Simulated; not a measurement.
# N started on an O site in cubic perovskite KTaO3, 40 atoms, charge −1

All numbers come from an electronic-structure code (PAW, plane waves, no spin–orbit coupling) at the single k point (¼, ¼, ¼) without its symmetry partners. The atoms were relaxed with PBEsol in a fixed cell; other functionals are single points on those atoms unless said otherwise. The valence top and gap of the host come from its small cell on a dense mesh, with the band extrema sought between the mesh points, lined up by the mean potential, PBEsol gap 2.13 eV, HSE06 gap 3.59 eV. The charge correction uses an assumed dielectric constant of 200.

Cell: a = 7.971 Å, b = 7.971 Å, c = 7.971 Å, α = 90.00°, β = 90.00°, γ = 90.00°.

Nearest atoms after relaxation, from the placed atom (for vacancies from the middle of the vacant sites): Ta at 1.94 Å, Ta at 1.95 Å, K at 2.80 Å, K at 2.81 Å, K at 2.81 Å, K at 2.81 Å, O at 2.84 Å, O at 2.84 Å.

Chemical potentials μ are those of reference phases of the elements at zero temperature by the same functional (the usual solids, diamond for C, grey Sn, and the molecules H2, N2, O2, F2, Cl2, Br2 and S8).

| functional | E(defect) − E(host) − Σ nμ + q·E_VBM (eV) | monopole (eV) | alignment (eV) | formation energy at E_F = VBM (eV) | moment (μB) | wall time, shared host |
| --- | --- | --- | --- | --- | --- | --- |
| PBEsol | 5.95 | 0.01 | 0.02 | 5.98 | 0 (no spin) | 9 s (relaxation) |

Question: Estimate the formation energy and moment that HSE06 gives on these atoms.

Answer: 7.16 eV at E_F = VBM (7.12 eV before the monopole term 0.01 eV and the alignment 0.03 eV), moment 0 (no spin).

Question: How does the monopole term follow by hand for this cubic cell?

Answer: q²·α·e²/(4πε₀)/(2εL) with the Madelung constant α = 2.837 and e²/4πε₀ = 14.40 eV·Å: 1 × 2.837 × 14.40 / (2 × 200 × 7.971) = 0.01 eV.

HSE06 one-electron levels near the gap (the ten most localised at most), from the host's valence top, not corrected for the charge's images:

| level (eV) | spin | filling | atoms sharing it | element of the atom with most weight |
| --- | --- | --- | --- | --- |
| -0.28 | both | 2.00 | 19.3 | spread |
| -0.27 | both | 2.00 | 4.6 | O |
| -0.25 | both | 2.00 | 20.0 | spread |
| -0.18 | both | 2.00 | 7.2 | O |
| -0.14 | both | 2.00 | 4.9 | O |
| 0.83 | both | 2.00 | 3.5 | N |
| 0.85 | both | 2.00 | 3.5 | N |

All elements are taken at their own reference at once; growth conditions shift these energies, within the limits that competing phases set.

The ideal cubic host may itself distort, and that gain is in these energies.

One k point and a cell of this size can leave errors of several tenths of an eV in such numbers.

Hardware for the timed runs behind this: 7 to 8 threads of Arm Neoverse V2, plus one NVIDIA GB200 GPU for one of the runs. The machines were shared with other jobs. The program was a development build.
